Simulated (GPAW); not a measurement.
PtS in GPAW: convergence with plane-wave cutoff (eV)

Input of the first run (plane-wave cutoff (eV) 200); the others differ in this setting and in those tied to it:

Contents of run.py:

```python
from ase import Atoms
from ase.dft.bandgap import bandgap
from ase.io import write
from ase.units import GPa
from gpaw import GPAW, PW, setup_paths

setup_paths.insert(0, '.')

atoms = Atoms(['Pt', 'S'],
              cell=[[0.0, 2.66755018, 2.66755018],
                    [2.66755018, 0.0, 2.66755018],
                    [2.66755018, 2.66755018, 0.0]],
              scaled_positions=[[0.5, 0.5, 0.5],
                                [0.0, 0.0, 0.0]],
              pbc=True)

calc = GPAW(mode=PW(200),
            xc='PBE',
            kpts={'size': (9, 9, 9), 'gamma': True},
            occupations={'name': 'fermi-dirac', 'width': 0.05},
            setups={'Pt': 'jth', 'S': 'jth'},
            nbands=-11,
            convergence={'density': 1e-05, 'energy': 1e-05},
            maxiter=100,
            txt='gpaw.txt')
atoms.calc = calc
energy = atoms.get_potential_energy()
forces = atoms.get_forces()
stress = atoms.get_stress()
calc.write('gs.gpw')
write('result.traj', atoms)
print(f'Energy: {energy:.6f} eV')
print('Forces (eV/A):')
print(forces.round(4))
print('Stress (GPa):', (stress / GPa).round(3))
print('Fermi level:', round(calc.get_fermi_level(), 4), 'eV')
print(f'Gap: {bandgap(calc)[0]:.4f} eV, direct: {bandgap(calc, direct=True)[0]:.4f} eV')
```

Potentials or basis: JTH PAW 2.0, PBE, pw.

Run with:

```console
$ OMP_NUM_THREADS=1 python run.py
```

The cell comes from a database or a generator and needn't be the stable form of this composition.

Hardware: 1 thread of Arm Neoverse V1 (shared host).

Question: The values tried are 200, 250, 300, 350, 400, 500, 600, 800, 1000, loosest first. From which on does the energy stay within 1 meV/atom of the tightest run that finished?

Answer: From 800 on.

```
plane-wave cutoff (eV)  energy less the tightest run, at zero smearing (meV/atom)  pressure (GPa)  SCF cycles  CPU time (s)  peak memory (GiB)
                   200                                                     604.29          -19.78           9           6.7               0.12
                   250                                                     358.30          -19.07           9           7.1               0.12
                   300                                                     143.79          -20.33          10           8.3               0.13
                   350                                                      24.80          -17.71          10            13               0.13
                   400                                                       3.28          -16.21          10            14               0.13
                   500                                                       6.36          -16.44          10            13               0.14
                   600                                                      -3.42          -16.52          10            24               0.16
                   800                                                      -0.52          -16.24          10            24               0.17
                  1000                                                       0.00          -16.36          10            40                0.2
```

Not settled before the last step: the pressure (to 0.1 GPa). The tightest run that finished is the yardstick and may itself not be fully converged.

Caveat, for the tightest run too: the program truncates these outside data sets; so large a pressure means that the cell lies far from this level's equilibrium, or that cutoff or potentials fall short. The run has no spin-orbit coupling, so splittings on Pt are missing.
